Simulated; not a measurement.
**GdBi (zincblende): a single-point run**

Aim: a sound single-point run of GdBi (zincblende). The structure is shown as the input types it.

Method: DFT PBE+U, scalar-relativistic, plane waves, PAW.

1 further run of the same task is left out (it didn't finish).

### 1 The structure to begin with

Symmetry: F-43m, No. 216, cubic system. Conventional cell: a = 7.153 Å, b = 7.153 Å, c = 7.153 Å, α = 90.00°, β = 90.00°, γ = 90.00°. Around Gd (site symmetry -43m) lie 4 Bi at 3.10 Å. Bi (site symmetry -43m) has 4 Gd at 3.10 Å as nearest neighbours.

Coordinates:

```
Gd Bi
1.0
     0.00000    3.57665    3.57665
     7.15330    3.57665    3.57665
     7.15330    7.15330    0.00000
Gd Bi
2 2
Direct
  0.00000 0.00000 0.00000
  0.00000 0.00000 0.50000
  0.25000 0.25000 0.00000
  0.25000 0.25000 0.50000
```

### 2 The run

input.yaml

```yaml
crystal:
  lattice:
    - [0.0, 3.5766487718, 3.5766487718]
    - [7.1532975436, 3.5766487718, 3.5766487718]
    - [7.1532975436, 7.1532975436, 0.0]
  atoms:
    - { symbol: Gd, position: [0.0, 0.0, 0.0], spin: 7.0 }
    - { symbol: Bi, position: [0.25, 0.25, 0.0] }
    - { symbol: Gd, position: [0.0, 0.0, 0.5], spin: -7.0 }
    - { symbol: Bi, position: [0.25, 0.25, 0.5] }
basis:
  ecutwfc: 420
  ecutrho_ratio: 4
kpoints:
  mp_grid: { grid: [6, 6, 3] }
hamiltonian:
  xc: pbe
  hubbard: { sites: [{ species: Gd, l: f, u_eff: 6.0 }] }
scf:
  occupations: { method: gaussian, width: 2.0 }
  max_iter: 50
output:
  forces: true
  stress: true
magnetization:
  spin_polarized: true
```

Run with:

```
dft run input.yaml --threads 2 --pin off --max-ram 2662MiB --backend cpu --events-out ev --progress --plain --runs-dir out
```

**Question.** How will this run end, and is anything wrong with its input?

The run converged and reported no error. That alone doesn't make the input a sound one.

Look at the input: scf.occupations.width is 2.0. A smearing this wide moves electrons out of filled levels into empty ones.

The test: set scf.occupations.width to 0.05.

Run times: of two timed runs behind this (inputs of 4 atoms), the shorter needed 15 s of wall time and the longer 4.4 min, on 2 threads of Intel Xeon Platinum 8488C (Sapphire Rapids). The hosts were shared with other jobs. The program was a development build.
